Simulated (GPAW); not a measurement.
# AlCl (Fm-3m) in GPAW: single point with PBE

Aim: the single point of AlCl with PBE.

All numbers are computed with GPAW 26.7.0; they aren't measurements. Logs are shortened: lines on timing, memory, paths and dates and some standing lists are left out, and cuts for length are marked. The log counts tension as positive stress, the text compression.

### Step 1. The crystal as given

It takes space group Fm-3m (No. 225, cubic). The conventional cell has a = 5.697 Å, b = 5.697 Å, c = 5.697 Å, α = 90.00°, β = 90.00°, γ = 90.00°. Al (site symmetry m-3m) has 6 Cl at 2.85 Å as nearest neighbours. Around Cl (site symmetry m-3m) lie 6 Al at 2.85 Å.

The cell was built by a generator and needn't be a form met in nature.

### Step 2. Single point, PBE

File run.py:

```python
from ase.dft.bandgap import bandgap
from ase.io import read, write
from ase.units import GPa
from gpaw import GPAW, PW

atoms = read('AlCl.xyz')

calc = GPAW(mode=PW(500),
            xc='PBE',
            kpts={'size': (7, 7, 7), 'gamma': True},
            occupations={'name': 'fermi-dirac', 'width': 0.05},
            nbands=13,
            maxiter=120,
            txt='gpaw.txt')
atoms.calc = calc
energy = atoms.get_potential_energy()
forces = atoms.get_forces()
stress = atoms.get_stress()
calc.write('gs.gpw')
write('result.traj', atoms)
print(f'Energy: {energy:.6f} eV')
print('Forces (eV/A):')
print(forces.round(4))
print('Stress (GPa):', (stress / GPa).round(3))
print('Fermi level:', round(calc.get_fermi_level(), 4), 'eV')
print(f'Gap: {bandgap(calc)[0]:.4f} eV, direct: {bandgap(calc, direct=True)[0]:.4f} eV')
```

File AlCl.xyz:

```xyz
2
Lattice="0.0000000000 2.8486347600 2.8486347600 2.8486347600 0.0000000000 2.8486347600 2.8486347600 2.8486347600 0.0000000000" Properties=species:S:1:pos:R:3 pbc="T T T"
Al     2.8486347600      2.8486347600      2.8486347600
Cl     0.0000000000      0.0000000000      0.0000000000
```

Potentials or basis: GPAW PAW data sets (gpaw-data 1.2.1), pw.

Launch:

```sh
$ OMP_NUM_THREADS=1 python run.py
```

gpaw.txt:

```text
__  _  _
 | _ |_)|_||  |
 |__||  | ||/\| - 26.7.0

Input parameters:
  mode=PW(ecut=500.0),
  kpts=MonkhorstPack(size=(7, 7, 7), gamma=True),
  maxiter=120,
  nbands=13,
  occupations=Occupations(name='fermi-dirac', width=0.05),
  xc=XC(name='PBE')

Diagonalizing LCAO Hamiltonian
Converting LCAO to pw mode

                Al

       Cl

Atoms  # Å, Bohr magnetons
|   | symbol |        x |        y |        z |    initial magnetic moments |
|---|--------|----------|----------|----------|-----------------------------|
| 0 |     Al | 2.848635 | 2.848635 | 2.848635 | ( 0.0000,  0.0000,  0.0000) |
| 1 |     Cl | 0.000000 | 0.000000 | 0.000000 | ( 0.0000,  0.0000,  0.0000) |

Unit cell  # Å
| periodic |        x |        y |        z |  lengths |    angles |
|----------|----------|----------|----------|----------|-----------|
|      yes | 0.000000 | 2.848635 | 2.848635 | 4.028578 | 60.000000 |
|      yes | 2.848635 | 0.000000 | 2.848635 | 4.028578 | 60.000000 |
|      yes | 2.848635 | 2.848635 | 0.000000 | 4.028578 | 60.000000 |

Number of symmetries: 48
Symmetry operations  # r_c * U_cc + t_c -> r_c
|    | kind |            matrix            |
|----|------|------------------------------|
|  0 |  σ   |  1, 0, 0,  1, 0,-1,  1,-1, 0 |
|  1 |  C2  |  1, 0, 0,  1,-1, 0,  1, 0,-1 |
|  2 |  E   |  1, 0, 0,  0, 1, 0,  0, 0, 1 |
|  3 |  σ   |  1, 0, 0,  0, 0, 1,  0, 1, 0 |
|  4 |  C4  |  1, 0,-1,  1, 0, 0,  1,-1, 0 |
|  5 |  S6  |  1, 0,-1,  1,-1, 0,  1, 0, 0 |
|  6 |  σ   |  1, 0,-1,  0, 1,-1,  0, 0,-1 |
|  7 |  C3  |  1, 0,-1,  0, 0,-1,  0, 1,-1 |
|  8 |  S6  |  1,-1, 0,  1, 0, 0,  1, 0,-1 |
|  9 |  C4  |  1,-1, 0,  1, 0,-1,  1, 0, 0 |
| 10 |  C3  |  1,-1, 0,  0,-1, 1,  0,-1, 0 |
| 11 |  σ   |  1,-1, 0,  0,-1, 0,  0,-1, 1 |
| 12 |  σ   |  0, 1, 0,  1, 0, 0,  0, 0, 1 |
| 13 |  C4  |  0, 1, 0,  0, 1,-1, -1, 1, 0 |
| 14 |  C3  |  0, 1, 0,  0, 0, 1,  1, 0, 0 |
| 15 |  S6  |  0, 1, 0, -1, 1, 0,  0, 1,-1 |
| 16 |  C2  |  0, 1,-1,  1, 0,-1,  0, 0,-1 |
| 17 |  σ   |  0, 1,-1,  0, 1, 0, -1, 1, 0 |
| 18 |  S4  |  0, 1,-1,  0, 0,-1,  1, 0,-1 |
| 19 |  C4  |  0, 1,-1, -1, 1, 0,  0, 1, 0 |
| 20 |  C3  |  0, 0, 1,  1, 0, 0,  0, 1, 0 |
| 21 |  σ   |  0, 0, 1,  0, 1, 0,  1, 0, 0 |
| 22 |  S6  |  0, 0, 1,  0,-1, 1, -1, 0, 1 |
| 23 |  C4  |  0, 0, 1, -1, 0, 1,  0,-1, 1 |
| 24 |  S4  |  0, 0,-1,  1, 0,-1,  0, 1,-1 |
| 25 |  C3  |  0, 0,-1,  0, 1,-1,  1, 0,-1 |
| 26 |  C2  |  0, 0,-1,  0,-1, 0, -1, 0, 0 |
| 27 |  S6  |  0, 0,-1, -1, 0, 0,  0,-1, 0 |
| 28 |  S4  |  0,-1, 1,  1,-1, 0,  0,-1, 0 |
| 29 |  C4  |  0,-1, 1,  0, 0, 1, -1, 0, 1 |
| 30 |  C2  |  0,-1, 1,  0,-1, 0,  1,-1, 0 |
| 31 |  σ   |  0,-1, 1, -1, 0, 1,  0, 0, 1 |
| 32 |  C3  |  0,-1, 0,  1,-1, 0,  0,-1, 1 |
| 33 |  S6  |  0,-1, 0,  0, 0,-1, -1, 0, 0 |
| 34 |  S4  |  0,-1, 0,  0,-1, 1,  1,-1, 0 |
| 35 |  C2  |  0,-1, 0, -1, 0, 0,  0, 0,-1 |
| 36 |  C2  | -1, 1, 0,  0, 1, 0,  0, 1,-1 |
| 37 |  S6  | -1, 1, 0,  0, 1,-1,  0, 1, 0 |
| 38 |  S4  | -1, 1, 0, -1, 0, 1, -1, 0, 0 |
| 39 |  C3  | -1, 1, 0, -1, 0, 0, -1, 0, 1 |
| 40 |  S6  | -1, 0, 1,  0, 0, 1,  0,-1, 1 |
| 41 |  C2  | -1, 0, 1,  0,-1, 1,  0, 0, 1 |
| 42 |  C3  | -1, 0, 1, -1, 1, 0, -1, 0, 0 |
| 43 |  S4  | -1, 0, 1, -1, 0, 0, -1, 1, 0 |
| 44 |  C2  | -1, 0, 0,  0, 0,-1,  0,-1, 0 |
| 45 |  i   | -1, 0, 0,  0,-1, 0,  0, 0,-1 |
| 46 |  σ   | -1, 0, 0, -1, 1, 0, -1, 0, 1 |
| 47 |  C2  | -1, 0, 0, -1, 0, 1, -1, 1, 0 |

BZ-sampling:
  Number of BZ points: 343
  Number of IBZ points: 20

  Monkhorst-Pack size: [7, 7, 7]
  Monkhorst-Pack shift: [0, 0, 0]

K-points  # in reciprocal-cell coordinates
|     |                                coordinates |     weight |
|-----|--------------------------------------------|------------|
|   0 | (  0.00000000,   0.00000000,   0.00000000) | 0.00291545 |
|   1 | (  0.14285714,   0.14285714,   0.00000000) | 0.01749271 |
|   2 | (  0.14285714,   0.14285714,   0.14285714) | 0.02332362 |
|   3 | (  0.28571429,   0.14285714,   0.14285714) | 0.03498542 |
|   4 | (  0.28571429,   0.28571429,   0.00000000) | 0.01749271 |
|   5 | (  0.28571429,   0.28571429,   0.14285714) | 0.06997085 |
|   6 | (  0.28571429,   0.28571429,   0.28571429) | 0.02332362 |
|   7 | (  0.42857143,  -0.28571429,  -0.28571429) | 0.03498542 |
|   8 | (  0.42857143,   0.28571429,  -0.42857143) | 0.13994169 |
|   9 | (  0.42857143,   0.28571429,  -0.28571429) | 0.06997085 |
| ... |                                            |            |
|  19 | (  0.42857143,   0.42857143,   0.42857143) | 0.02332362 |

Plane wave coefficients: 1211
Cutoff: 500.0 eV

Spin-components: 1 (collinear spins)
Bands:           13
Projectors:      10
Spin-degeneracy: 2
Datatype:        complex128

Parallelization:
  kpt:    1
  domain: 1
  band:   1

Density:
  Valence electrons: 10.0
  Components: 1
  Grid points: [21 21 21]
  Charge: 0.0  # |e|

Potential:
  Grid points: [21 21 21]

species:
  Al:
    name:    Aluminium
    Z:       13.0
    valence: 3
    core:    10
    charge:  0.0  # [|e|]
    compensation charges:
      type: gauss
      rc: 0.34  # [Å]
      lmax: 2
    cutoffs:
      filter: 1.91  # [Å]
      core: 2.36  # [Å]
    projectors
    | kind |    occ | energy [eV] | rcut [Å] |
    |------|--------|-------------|----------|
    |   3s |  2.000 |      -7.753 |    1.085 |
    |   3p |  1.000 |      -2.712 |    1.085 |
    |    s |        |      19.459 |    1.085 |
    |    p |        |      24.499 |    1.085 |
    |    d |        |       0.000 |    1.085 |

    Using partial waves for Al as LCAO basis

  Cl:
    name:    Chlorine
    Z:       17.0
    valence: 7
    core:    10
    charge:  0.0  # [|e|]
    compensation charges:
      type: gauss
      rc: 0.25  # [Å]
      lmax: 2
    cutoffs:
      filter: 1.40  # [Å]
      core: 1.49  # [Å]
    projectors
    | kind |    occ | energy [eV] | rcut [Å] |
    |------|--------|-------------|----------|
    |   3s |  2.000 |     -20.689 |    0.794 |
    |   3p |  5.000 |      -8.594 |    0.794 |
    |    s |        |       6.523 |    0.794 |
    |    p |        |      18.617 |    0.794 |
    |    d |        |       0.000 |    0.794 |

    Using partial waves for Cl as LCAO basis

Reference energy: -19158.372661  # eV

eigensolver:
  PPCG
  Converge bands: occupied
  niter=2

density mixing:
  MSR1-Mixer
  Pratt-step length: 0.05
  Maximum mixing coefficient: 0.75
  Old densities: 10
  SVD Regularization: 0.005
  Good broyden scale: 1.0
  Trust region scale: 1.0
  Backstep threshold: 4.0
  History deletion threshold: 6.0
  Fourier metric: weight=20.0, sigma=0.015

occupation numbers:
  Fermi-Dirac:
    width: 0.0500  # eV

poisson solver:
  ecut: 4000.0  # eV

xc functional:
  name: PBE with 2 nearest neighbor stencil

convergence criteria:
- Maximum [total energy] change in last 3 cyles: 0.0005 eV / valence electron
- Maximum integral of absolute [dens]ity change: 0.0001 electrons / valence electron
- Maximum integral of absolute [eigenst]ate change: 4e-08 eV^2 / valence electron
maximum number of iterations: 120

SCF iterations
|iter     | |      energy | eigst |  dens |
|---------|-|-------------|-------|-------|
|iter:   1| |   -5.918070 | -0.29 |       |
|iter:   2| |   -5.914844 | -2.25 | -1.31 |
|iter:   3| |   -5.890205 | -2.80 | -1.35 |
|iter:   4| |   -5.892428 | -4.17 | -1.88 |
|iter:   5| |   -5.892906c| -4.76 | -2.35 |
|iter:   6| |   -5.892914c| -6.01 | -3.21 |
|iter:   7| |   -5.892915c| -7.39 | -3.75 |
|iter:   8| |   -5.892915c| -7.52c| -4.54c|

Converged in 8 steps
Energy contributions relative to reference atoms: (reference = -19158.372661)

Energy contributions:
  Kinetic:          10.713172
  Coulomb:          -9.795491
  Zero:              0.008425
  External:          0.000000
  Xc:               -6.819011
  Entropy:          -0.000020
  Spinorbit:         0.000000
  ----------------------------
  Free energy:      -5.892925
  Extrapolated:     -5.892915

dipole moment: (-21.371864, -21.371864, -21.371864)  # |e|*Ang

Fermi level: 5.165
Eigenvalues  # (at kpt = [0.000, 0.000, 0.000])
| band index |      eig [eV] | occ [0-2] |
|------------|---------------|-----------|
|          0 |       -12.295 |     2.000 |
|          1 |         0.278 |     2.000 |
|          2 |         0.278 |     2.000 |
|          3 |         0.278 |     2.000 |
|          4 |         0.970 |     2.000 |
|          5 |        10.312 |     0.000 |
|          6 |        10.312 |     0.000 |
|          7 |        10.312 |     0.000 |
|          8 |        10.444 |     0.000 |
|          9 |        10.444 |     0.000 |
|         10 |        10.444 |     0.000 |
|         11 |        12.029 |     0.000 |
|         12 |        12.030 |     0.000 |

Gap: 0.892 eV
Transition (v -> c):
  (s=0, k=13, n=4, [0.43, 0.43, -0.43]) -> (s=0, k=13, n=5, [0.43, 0.43, -0.43])
No difference between direct/indirect transitions

Forces  # eV/Ang
|        x |        y |        z |
|----------|----------|----------|
|  0.00000 |  0.00000 | -0.00000 |  # Al   0
| -0.00000 | -0.00000 | -0.00000 |  # Cl   1

Stress tensor  # eV/Ang^3
|         x |         y |         z |
|-----------|-----------|-----------|
| -0.035129 | -0.000000 | -0.000000 |
| -0.000000 | -0.035129 |  0.000000 |
| -0.000000 |  0.000000 | -0.035129 |

# Writing to gs.gpw (mode='')
```

It took 7.4 s on 1 thread of Arm Neoverse V1, shared host; peak memory 0.13 GiB.

What came out:

```
Free energy            : -5.8929 eV
Pressure               : 5.6 GPa
Band gap on the k mesh : 0.89 eV, direct
```

Caveat: the cutoff is short for stress and forces, so pressures can be off by a GPa or more; an odd mesh through Γ misses points on the zone boundary, where band edges often lie.
